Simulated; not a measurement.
Computed with an electronic-structure code, DFT PBE, scalar-relativistic, plane waves, PAW. All cells share a 420 eV cutoff and Γ-centred k meshes spaced at most about 0.3 Å⁻¹ (about 0.25 or finer for metals, 2π included). No spin polarisation.

Each guess is relaxed in cell and atoms at zero pressure, on a coarse mesh first where it starts far from rest and then on a converged one. The steps can't lower the symmetry of the start, but it can rise. Energies are static (0 K, no zero-point motion).

Two unrelaxed guesses for SiGe3Ru:

A.

```cif
data_structure
_symmetry_space_group_name_H-M 'P4/mmm'
_symmetry_Int_Tables_number 123
_cell_length_a 3.7683
_cell_length_b 3.7683
_cell_length_c 6.9368
_cell_angle_alpha 90.000
_cell_angle_beta 90.000
_cell_angle_gamma 90.000
_cell_volume 98.50
loop_
_atom_site_label
_atom_site_type_symbol
_atom_site_symmetry_multiplicity
_atom_site_Wyckoff_symbol
_atom_site_fract_x
_atom_site_fract_y
_atom_site_fract_z
_atom_site_occupancy
Si1 Si 1 b 0.00000 0.00000 0.50000 1
Ge1 Ge 2 h 0.50000 0.50000 0.30695 1
Ge2 Ge 1 a 0.00000 0.00000 0.00000 1
Ru1 Ru 1 c 0.50000 0.50000 0.00000 1
```

B.

```cif
data_structure
_symmetry_space_group_name_H-M 'Pm-3m'
_symmetry_Int_Tables_number 221
_cell_length_a 4.3902
_cell_length_b 4.3902
_cell_length_c 4.3902
_cell_angle_alpha 90.000
_cell_angle_beta 90.000
_cell_angle_gamma 90.000
_cell_volume 84.61
loop_
_atom_site_label
_atom_site_type_symbol
_atom_site_symmetry_multiplicity
_atom_site_Wyckoff_symbol
_atom_site_fract_x
_atom_site_fract_y
_atom_site_fract_z
_atom_site_occupancy
Si1 Si 1 a 0.00000 0.00000 0.00000 1
Ge1 Ge 3 c 0.00000 0.50000 0.50000 1
Ru1 Ru 1 b 0.50000 0.50000 0.50000 1
```

Task: Do they relax into the same structure? If not, which is lower?

Result: No. A ends lower, by 0.33 eV/atom. A: P4/mmm at 19.7 Å³/atom → P4/mmm at 18.2 Å³/atom; B: Pm-3m at 16.9 Å³/atom → Pm-3m (antiperovskite type) at 21.6 Å³/atom. Counting Ge or Si atoms around Ru (for each partner element, those within 1.25 times its shortest distance or 1.15 times the sum of covalent radii, where it is the nearest in units of that sum or under 1.3), the end of A and the end of B both have Ru 6. End of A. Conventional cell: a = 3.434 Å, c = 7.700 Å. Si is surrounded by 8 Ge at 2.77 Å; Ge on a site of symmetry 4mm has 1 Ru at 2.51 Å, 1 Ge at 2.69 Å and 4 Si at 2.77 Å; Ru has 6 Ge at 2.43–2.51 Å; 1 more site not described. End of B. Conventional cell: a = 4.761 Å. Si is surrounded by 12 Ge at 3.37 Å (long against covalent radii, as for large ions); Ge is surrounded by 2 Ru at 2.38 Å, 4 Si at 3.37 Å and 8 Ge at 3.37 Å; Ru is surrounded by 6 Ge at 2.38 Å.

Ends held by symmetry can be saddle points. Neither end is the lowest form computed: that has space group P-6c2 (No. 188) and lies 45 meV/atom below the better end. Even the lowest of the cells shown lies +0.22 eV/atom against the elements. Some types were kept out of the candidates beforehand, so the set may lack a known form.
